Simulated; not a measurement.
Input

```yaml
crystal:
  lattice:
    - [0.0, 2.9700107224, 2.9700107224]
    - [2.9700107224, 0.0, 2.9700107224]
    - [2.9700107224, 2.9700107224, 0.0]
  atoms:
    - { symbol: Ti, position: [0.125, 0.125, 0.125] }
    - { symbol: Ti, position: [0.875, 0.875, 0.875] }
hamiltonian:
  xc: revpbe
  pseudopotentials:
    kind: paw
    paw:
      Ti: "pseudopotentials/Ti.paw"
basis:
  ecutwfc: 420
  fft_grid_basis: typed
kpoints:
  mp_grid: { grid: [11, 11, 11], shift: [0, 0, 0] }
magnetization:
  spin_polarized: false
scf:
  occupations: { method: fermi_dirac, width: 0.1 }
  lower_state_search: "off"
output:
  stress: true
```

Terminal output

```
Engine: dft, aarch64-unknown-linux-gnu
Pseudopotentials: kind: paw
Pseudopotential: Ti, paw, valence charge 12, recommended cutoff 420 eV (normal) 
Functional definition: revPBE
  parameter kappa = 1.245
  parameter beta = 0.06672455060314922
  exchange = pbe_x(kappa = kappa, mu = beta*pi^2/3)
  correlation = pbe_c(beta = beta)
Crystal: 2 atoms, lattice volume = 52.397 Å³
Basis set: ecut = 420 eV, 965 PW (Γ)
Bands: 16, of which v1, the nominal top of the filled ones, is band 12 counted from 1 (11 counted from 0)
Symmetry: 48 space group operations
Space group: Fd-3m (ITA 227), of the structure as read, at distance tolerance 3.7e-5 Å
k-points: 56 of 1331
Non-local potential: Ti, projectors of the file, l = 0: 3, l = 1: 2, l = 2: 3, l = 3: 1
PAW form: soft (Blöchl's): semilocal exchange-correlation on the pseudo side does not see the compensation charge
PAW frozen core: Ti, regenerated for the run's functional, and the local potential with it (the file was generated under x = pbe(κ = 0.804, μ = 0.2195149727645171), c = pbe(β = 0.06672455060314922))
PAW one-centre angular grid: Ti, 590 points (default); XC on 64 Gauss nodes
Initial density: superposition of atomic densities (neutral atoms: chi_scale 0, normalization atom), corrected by the library's trained network
Initial wavefunctions: pseudopotential atomic-orbital guess
Functional: x = revpbe(κ = 1.245, μ = 0.2195149727645171), c = pbe(β = 0.06672455060314922)
SCF iter   1: F=—  HF=-5000.951056 eV  |F-HF|=—  |Δ(HF+E_count)|=         —  Δρ=4.19e-3  dr2=6.81e-3  ethr=1.77e-3  ⟨swp⟩=4.0  Hψ=3638  notcnv=0
SCF iter   2: F=—  HF=-5000.952763 eV  |F-HF|=—  |Δ(HF+E_count)|=   1.71e-3  Δρ=2.60e-3  dr2=3.08e-3  ethr=2.84e-5  ⟨swp⟩=1.9  Hψ=1480  notcnv=0
SCF iter   3: F=—  HF=-5000.953474 eV  |F-HF|=—  |Δ(HF+E_count)|=   7.11e-4  Δρ=4.24e-4  dr2=1.46e-4  ethr=1.28e-5  ⟨swp⟩=2.1  Hψ=1077  notcnv=0
SCF iter   4: F=—  HF=-5000.953456 eV  |F-HF|=—  |Δ(HF+E_count)|=   1.85e-5  Δρ=1.95e-4  dr2=1.82e-5  ethr=6.06e-7  ⟨swp⟩=2.2  Hψ=1633  notcnv=0
SCF iter   5: F=—  HF=-5000.953459 eV  |F-HF|=—  |Δ(HF+E_count)|=   3.63e-6  Δρ=1.13e-4  dr2=3.82e-6  ethr=7.59e-8  ⟨swp⟩=2.1  Hψ=1141  notcnv=0
SCF iter   6: F=—  HF=-5000.953462 eV  |F-HF|=—  |Δ(HF+E_count)|=   2.78e-6  Δρ=1.95e-5  dr2=2.48e-7  ethr=1.59e-8  ⟨swp⟩=2.7  Hψ=1609  notcnv=0
SCF iter   7: F=-5000.953462 eV  HF=-5000.953462 eV  |F-HF|=3.83e-9  |Δ(HF+E_count)|=   8.75e-8  Δρ=3.62e-6  dr2=5.60e-9  ethr=4.17e-10  ⟨swp⟩=4.0  Hψ=2815  notcnv=0
SCF 1 converged in 7 iterations: F = -5000.953462 eV  dr2 = 5.60e-9
SCF converged after 7 iterations
Free energy (F): -5000.953462 eV
Harris-Foulkes:  -5000.953462 eV  (|F-HF|=3.83e-9)
Internal energy: -5000.691886 eV  (E = F + TS)
E sigma→0 (E₀):  -5000.822674 eV
Entropy (-TS):   -0.261576 eV (-130.788 meV/atom)
Fermi energy:    7.722892 eV
--- Per-component energies (eV) ---
  E_band       = -444.812248
  E_kinetic    = 544.581730
  E_local      = -2356.070898  (includes V_loc(G=0)·N_el)
  E_nonlocal   = 22.600428
  E_hartree    = 964.873397
  E_xc         = -191.246408
  E_vxc        = -238.453499  (∫ρ·V_xc dr)
  E_paw        = -2104.925665  (= ΣΔE_a)
  E_vpaw       = -347.215075  (= ΣTr[D̂ρ^β])
  E_aug_tail   = 0.000260  (compensation charges beyond the density's cutoff)
  E_ewald      = -1880.429141
  E_core_change = -0.075590  (= ΣΔE_core)
  E_smearing   = -0.261576  (= −TS)
  E_closure    = 0.000000  (closes the sum)
  Σ components = -5000.953462   (vs F -5000.953462, Δ=0.00e0)
--- Stress (GPa, compression-positive) ---
       -1.756605      -0.000000       0.000000
        0.000000      -1.756605      -0.000000
        0.000000      -0.000000      -1.756605
  P = ⅓ Tr σ = -1.7566 GPa (-17.566 kbar)
```

Launched by

```sh
dft run input.yaml --threads 2 --pin off --max-ram 5120MiB --backend cpu --events-out ev --progress --plain --runs-dir out
```

On 2 threads of Arm Neoverse V2 (shared host) this took about 1 s of wall time and 1.9 s of CPU time.
